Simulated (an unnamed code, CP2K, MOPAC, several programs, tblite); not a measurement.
Ga4AsP3 (ordering on zincblende) from semi-empirical methods to plane-wave DFT

Ga4AsP3 as one 8-atom ordering (P-4m2) on the zincblende lattice, relaxed with r2SCAN in the unnamed code, was computed with several methods. It is tetragonal, P-4m2 (No. 115); conventional cell a = 3.894 Å, c = 10.999 Å, 20.85 Å³ an atom. P is surrounded by 4 Ga at 2.37 Å; Ga is surrounded by 4 P at 2.37 Å; Ga is surrounded by 2 P at 2.37 Å and 2 As at 2.43 Å; As is surrounded by 4 Ga at 2.43 Å. The structure was generated, not taken from experiment, and needn't be the ground state; spin polarisation is off.

```
CELL_PARAMETERS angstrom
3.89390 0.00000 0.00000
0.00000 3.89390 0.00000
0.00000 0.00000 10.99867
ATOMIC_POSITIONS crystal
P 0.00000 0.00000 0.24571
Ga 0.00000 0.50000 0.12277
P 0.50000 0.50000 0.00000
Ga 0.50000 0.00000 0.87723
P 0.00000 0.00000 0.75429
Ga 0.00000 0.50000 0.63157
As 0.50000 0.50000 0.50000
Ga 0.50000 0.00000 0.36843
```

Gaps and times are for a single point on this cell; volume and bulk modulus come from each method's own relaxation or energy curve at fixed shape, which is too stiff where a cell has free coordinates or axes. Times are rough, from shared hosts (Arm Neoverse V2), and each method has its own mesh and cell size. A double dagger marks a value from a curve with shape and coordinates held. PM6 (MOPAC) and PM7 (MOPAC): levels, charges or heat of formation failed a check of plausibility, so no values are given. PM6 (MOPAC), PM7 (MOPAC), GFN1-xTB (tblite), GFN2-xTB (tblite) treat a cluster of cells at its zone centre, which samples few k points: where these miss a band edge, the gap comes out too large for that reason alone. Gaps from k meshes are read at a limited set of points (mesh, symmetry points, PBE's band edges), so each method's own least gap may be somewhat smaller. xTB and the PM methods were fitted mostly to molecules, and can miss a solid's gap by electronvolts. Minimal bases can be far off for gaps. d marks a direct gap, i an indirect one (no mark: not told apart), a dash a value that wasn't computed or didn't pass its checks.

| method | kind | gap (eV) | own volume (Å³/atom) | bulk modulus (GPa) | atoms computed | processor time |
| --- | --- | --- | --- | --- | --- | --- |
| light PBE (260 eV, its own mesh) | light plane-wave | 1.44 i | – | – | 8 | 5.7 s |
| GFN1-xTB (tblite) | tight binding | 0.76 | – | – | 72 | – |
| GFN2-xTB (tblite) | tight binding | 2.79 | – | – | 72 | – |
| PM6 (MOPAC) | semi-empirical | – | – | – | 72 | – |
| PM7 (MOPAC) | semi-empirical | – | – | – | 72 | – |
| PBE/SZV (CP2K) | small basis | 1.75 d | – | – | 8 | – |
| PBE | semilocal | 1.42 d | 21.54 | 73‡ | 8 | 18 s |
| r2SCAN | semilocal | 1.71 i | 20.85 | 84‡ | 8 | 34 s |
| PBE/DZVP (CP2K) | small basis | 1.38 d | – | – | 8 | – |

Against r2SCAN (1.71 eV) the nearest gap at the points sampled is that of PBE/SZV (CP2K) (+0.04 eV) and the farthest that of GFN2-xTB (tblite) (+1.08 eV). r2SCAN is only a yardstick of convenience: semilocal gaps usually lie below measured ones, which GLLB-SC and hybrids aim to mend.

Runs without a result: GLLB-SC (GPAW) (single point).

The runs are scalar-relativistic, without spin-orbit coupling.
